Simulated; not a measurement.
**Is this BaO structure a true minimum?**

It comes from a database structure that was distorted and then relaxed.

Method: DFT PBE, scalar-relativistic, plane waves, PAW. Settings: cutoff 420 eV, Γ-centred mesh 8×8×8 on the computed 2-atom cell, Gaussian smearing of 0.02 eV; no spin polarisation.

The cell below (2 atoms, space group Fm-3m (No. 225)) is relaxed within its symmetry.

```
Ba O
1.0
     0.00000    2.78671    2.78671
     2.78671    0.00000    2.78671
     2.78671    2.78671    0.00000
Ba O
1 1
Direct
  0.00000 0.00000 0.00000
  0.50000 0.50000 0.50000
```

For the test a repeat of it with 8 atoms (edges 3.94, 6.83, 6.83 Å) was strained at random (σ = 1.5 % a component), the atoms were moved at random (σ = 0.15 Å), and all was relaxed again on a coarse 4×2×2 mesh (in the run’s order of axes) with 0.10 eV smearing, with no symmetry imposed.

Problem. Is the structure stable against such a distortion?

Solution. It returns, within 1 meV/atom of the unmoved cell on that mesh and with the same symmetry when read at 0.1 Å (R3m at 0.01 Å, so small strains and shifts remain). So it is stable against the distortions that fit this cell and that this random move excites. Modes that don't fit the cell aren't tested.

Wall times, where recorded: PBE single point (8 atoms), 3.5 s; PBE cell relaxation (2 runs, 2 to 8 atoms), 4.1 to 38 s each. They ran on one thread of Intel Xeon Platinum 8488C (Sapphire Rapids). This isn't a like-for-like benchmark. The hosts were shared, so the times are rough. The program was a development build.
